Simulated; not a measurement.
# Kick test of a cell of Nd₂O₃

It was reached by relaxing an invented guess, and it needn't be the stable form of this composition.

Method: DFT PBE, scalar-relativistic, plane waves, PAW, and for the lanthanide a 4f-in-core norm-conserving potential. Plane waves to 660 eV, a k mesh through Γ of 6×6×4 on the computed 5-atom cell and Gaussian smearing (0.02 eV); no spin polarisation.

The cell below (5 atoms, space group P-3m1 (No. 164)) is relaxed within its symmetry.

```
Nd O
1.0
     3.85568    0.00000    0.00000
    -1.92784    3.33911    0.00000
     0.00000    0.00000    6.09038
Nd O
2 3
Direct
  0.66667 0.33333 0.75077
  0.33333 0.66667 0.24923
  0.00000 0.00000 0.00000
  0.66667 0.33333 0.35541
  0.33333 0.66667 0.64459
```

For the test a repeat of it with 10 atoms (edges 3.86, 6.09, 6.68 Å) was strained at random (σ = 1.5 % a component), the atoms were moved at random (σ = 0.10 Å), and all was relaxed again on a coarse 4×2×2 mesh (in the run’s order of axes) with 0.10 eV smearing, with no symmetry imposed.

**Question.** What happens?

**Answer.** It returns, within 1 meV/atom of the unmoved cell on that mesh and with the same symmetry when read at 0.1 Å (P-1 at 0.01 Å, so small strains and shifts remain). So it is stable against the distortions that fit this cell and that this random move excites. Modes that don't fit the cell aren't tested.

The lanthanide is trivalent by construction, without f bands, f moments or other valences.

Wall times, where recorded: PBE single point (10 atoms), 6.5 s; PBE cell relaxation (2 runs, 5 to 10 atoms), 18 to 39 s each. They ran on one thread of Intel Xeon 6975P-C (Granite Rapids). Launch command: `dft run input.yaml --threads 1 --pin off --max-ram 2816MiB --backend cpu --events-out ev --progress --plain --runs-dir out`. Each time covers all that its run computed. The hosts were shared with other jobs. The program was a development build.
